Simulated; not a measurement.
## Equation of state of phosphorus, fcc

Computed with DFT, r2SCAN, plane waves (500 eV) with PAW, scalar-relativistic. (PAW data from PBE, frozen cores regenerated.)

The cell is scaled uniformly from the relaxed one, with fractional coordinates and shape fixed. Energies are extrapolated to zero smearing, pressures are those at the given smearing. Magnetic state: spin not included.

```
V (Å³/atom)  E − E₀ (meV/atom)  P (GPa)
     12.885               80.0    15.01
     13.471               35.6     9.43
     14.056                9.8     4.67
     14.642                0.1     0.57
     15.228                4.5    -2.95
     15.814               20.9    -5.89
     16.399               47.4    -8.30
```

**Question.** Fit a third-order Birch-Murnaghan equation.

**Answer.** V₀ = 14.74 Å³/atom, B₀ = 93 GPa, B₀′ = 2.7.

Run times: 7 timed runs behind this (r2SCAN equation of state) needed 3.3 to 5 s of wall time each (median 4.3 s), on one thread of Intel Xeon Platinum 8259CL (Skylake/Cascade Lake). The hosts were shared, and the program was a development build.
